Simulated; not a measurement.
SnO2:

```
CELL_PARAMETERS angstrom
3.02327 0.00000 0.00000
0.00000 4.96468 0.00000
0.00000 0.00000 5.97696
ATOMIC_POSITIONS crystal
Sn 0.50000 0.50000 0.00000
O 0.00000 0.50000 0.77572
O 0.00000 0.50000 0.22428
```

The cell was built by a generator and needn't be a form met in nature.

Base run:

| Item | Value |
| --- | --- |
| Program | unnamed code |
| Functional | PBE |
| Potentials or basis | all-electron LAPW, scalar-relativistic |
| Cutoff | 426 eV |
| Density cutoff | 1703 eV |
| Basis error allowed | 0.001 eV/atom |
| k mesh | 9 × 6 × 5 |
| Occupations | fermi-dirac, width 0.05 eV |
| Spin | no spin polarisation |

Its results: band gap on the k mesh 1.32 eV, indirect (least direct gap 1.87 eV); pressure 0.5 GPa; largest force 0.006 eV/Å.

Problem. After a change of settings the same cell gave: band gap on the k mesh 1.63 eV, indirect (least direct gap 2.16 eV); pressure -1.9 GPa; largest force 0.621 eV/Å. Which change was it?
A. basis error allowed from 0.001 eV/atom to 0.002 eV/atom
B. functional from PBE to r2SCAN; basis error allowed from 0.001 eV/atom to 0.002 eV/atom
C. potentials or basis from all-electron LAPW, scalar-relativistic to all-electron PAW datasets made for the crystal
D. potentials or basis from all-electron LAPW, scalar-relativistic to all-electron PAW datasets made for the crystal; occupations from fermi-dirac, width 0.05 eV to fixed

Solution. B.

Caveats: spin-orbit coupling is left out, which moves the levels of the heavy elements; an odd mesh through Γ misses points on the zone boundary, where band edges often lie (some runs).

Not every run made on this cell is shown here.

Run times: 5 timed runs behind this (inputs of 3 atoms) took 10 to 59 s of wall time each (median 40 s), on 2 threads of various AMD EPYC, Arm Neoverse and Intel Xeon processors. For example: PBE single point, 16 s; r2SCAN band structure, 41 s. Launch command: `dft run input.yaml --threads 2 --pin off --max-ram 6144MiB --backend cpu --events-out ev --progress --plain --runs-dir out`. This isn't a like-for-like benchmark. The hosts were shared, and the program was a development build.
